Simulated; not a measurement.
## Orderings of Be3Se2S on the zinc blende lattice

These are results of DFT PBE, scalar-relativistic, plane waves, PAW, not measurements. Settings: cutoff 420 eV, Γ-centred meshes spaced at most about 0.3 Å⁻¹ (2π included), Gaussian smearing. No spin polarisation.

Temperature and zero-point effects are left out. Each row is a relaxed arrangement of Se and S on shared sites of the zinc blende type. The column n gives the unlike atoms among the 12 nearest shared sites, averaged over those sites; energies count from the lowest row.

```csv
row,space group,source,atoms,n (of 12),V (Å³/atom),gap on mesh (eV),ΔE (meV/atom)
1,P3m1 (No. 156),invented,6,4.00,16.39,2.61,7.5
2,I-4m2 (No. 119),invented,6,5.33,16.36,2.72,?
3,Imm2 (No. 44),invented,6,6.67,16.35,2.68,0.0
```

The cell of row 2:

```
Be Se S
1.0
    -1.79554    1.79554    7.61209
     1.79554   -1.79554    7.61209
     1.79554    1.79554   -7.61209
Be Se S
3 2 1
Direct
  0.75000 0.25000 0.50000
  0.07727 0.57727 0.50000
  0.42273 0.92273 0.50000
  0.66387 0.66387 0.00000
  0.33613 0.33613 0.00000
  0.00000 0.00000 0.00000
```

Question: Take rows 1 and 3 to fix a model with nearest pairs alone, and estimate the missing value.

Answer: The slope is (0.0 − 7.5)/(6.67 − 4.00) = -2.81 meV/atom for each unlike neighbour. At n = 5.33 that gives 7.5 + (-2.81) × (5.33 − 4.00) = 3.8 meV/atom. The computed value is 3.7 meV/atom, so the model is off by +0.1. For this one row the model comes near; strain from unlike sizes and farther pairs are left out.

Kohn–Sham gaps at this level usually fall short of measured ones. Only small cells were tried; in real samples the shared sites are often disordered. Some candidate types were left out of the draw beforehand, so a known form may be missing.
